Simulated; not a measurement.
Single sheet of SiCCl2 (a trial structure of the chair type):

```
CELL_PARAMETERS angstrom
3.24965 0.00000 0.00000
-1.62482 2.81428 0.00000
0.00000 0.00000 32.00000
ATOMIC_POSITIONS crystal
C 0.33333 0.66667 0.50746
Si 0.66667 0.33333 0.49035
Cl 0.33333 0.66667 0.56468
Cl 0.66667 0.33333 0.42657
```

Method: DFT PBE+D3(BJ), scalar-relativistic, plane waves, PAW. Plane waves to 420 eV, a k mesh through Γ of 9×9×1 on the computed 8-atom cell and Gaussian smearing (0.02 eV); no spin polarisation. The sheet is isolated along c (Coulomb cut-off).

Two copies are stacked at this cell; shifts count in fractions of a and b, turns are about the origin, and heights relax. Binding counts from two free sheets, negative where bound; one atom of each layer keeps its place in the plane.

Question: What binding, spacing and gap does each stacking have?

Answer:
```csv
stacking,binding (meV/Å²),centre to centre (Å),between outer atoms (Å),gap (mesh and path)
"Upper layer shifted by (0, 0)",-15.3,7.41,2.99,2.03 eV
"Upper layer shifted by (0.333, 0.667)",-15.3,7.41,3.00,2.03 eV
"Upper layer shifted by (0.667, 0.333)",-12.1,7.76,3.34,1.97 eV
"Upper layer shifted by (0.5, 0)",-15.1,7.50,3.11,2.15 eV
"Upper layer turned by 180 degrees and shifted by (0, 0)",-12.1,7.75,3.34,1.97 eV
"Upper layer turned by 180 degrees and shifted by (0.333, 0.667)",-15.3,7.41,2.99,2.03 eV
"Upper layer turned by 180 degrees and shifted by (0.667, 0.333)",-15.3,7.41,3.00,2.03 eV
"Upper layer turned by 180 degrees and shifted by (0.5, 0)",-14.8,7.47,3.05,2.02 eV
```

An odd mesh misses points on the zone edge, so a gap read on it can be too wide.

Wall times, where recorded: PBE+D3(BJ) cell relaxation (4 atoms), 14 s; PBE+D3(BJ) relaxation (8 runs, 8 atoms), 67 s to 5.2 min each. They ran on one thread (processor not recorded). This isn't a like-for-like benchmark. The program was a development build.
